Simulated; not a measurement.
## GaN: phonon runs at many settings, some unsound

Level of theory: DFT PBEsol, scalar-relativistic, plane waves, PAW. Settings: 420 eV plane-wave cutoff, Γ-centred 16×16×16 mesh, Fermi-Dirac smearing of 0.15 eV. No spin polarisation. Phonons by linear response, acoustic sum rule imposed.

The cell is fixed (symmetry leaves no force on the atoms) and stands under 9.6 GPa:
```yaml
crystal:
  lattice:
    - [2.65810, 0.00000, 0.00000]
    - [0.00000, 2.65810, 0.00000]
    - [0.00000, 0.00000, 2.65810]
  atoms:
    - { symbol: Ga, position: [0.00000, 0.00000, 0.00000] }
    - { symbol: N, position: [0.50000, 0.50000, 0.50000] }
```

Its imaginary modes show that this cell, the ideal cubic caesium chloride prototype, isn't a minimum of the energy. In a metal, frequencies and elastic constants depend on the k mesh and the smearing, soft modes and shear constants most.

At these settings the run gives the optical modes at Γ (cm⁻¹, by rank, those that always equal the one before left out, no LO field; i marks imaginary):
```
      setting mode 1
reference run    234i
```

Problem. One thing at a time is changed: cutoff 350 eV; XC grid level 3; k mesh 4×4×4; occupations fixed; at most 2 SCF iterations; field response on the run's own k mesh. Some runs at doubtful settings were capped at 50 to 100 SCF iterations. What does each run give?

Solution.
| setting | mode 1 |
| --- | --- |
| cutoff 350 eV | 230i |
| XC grid level 3 | 234i |
| k mesh 4×4×4 | 237i |
| occupations fixed | 371i |
| at most 2 SCF iterations | not converged |
| field response on the run's own k mesh | 234i |
The reference run stands for the crystal at ordinary settings. Unsound on purpose: occupations fixed; at most 2 SCF iterations. Below the recommended cutoff: cutoff 350 eV. No effect at these digits: XC grid level 3; field response on the run's own k mesh.

Run times: 7 timed runs behind this (1 unconverged or failed) lasted 3.6 to 49 s of wall time each (median 47 s), on one thread (processor not recorded). Launch command: `dft run input.yaml --threads 1 --pin off --max-ram 1228MiB --backend cpu --events-out ev --progress --plain --runs-dir out`. The program was a development build.
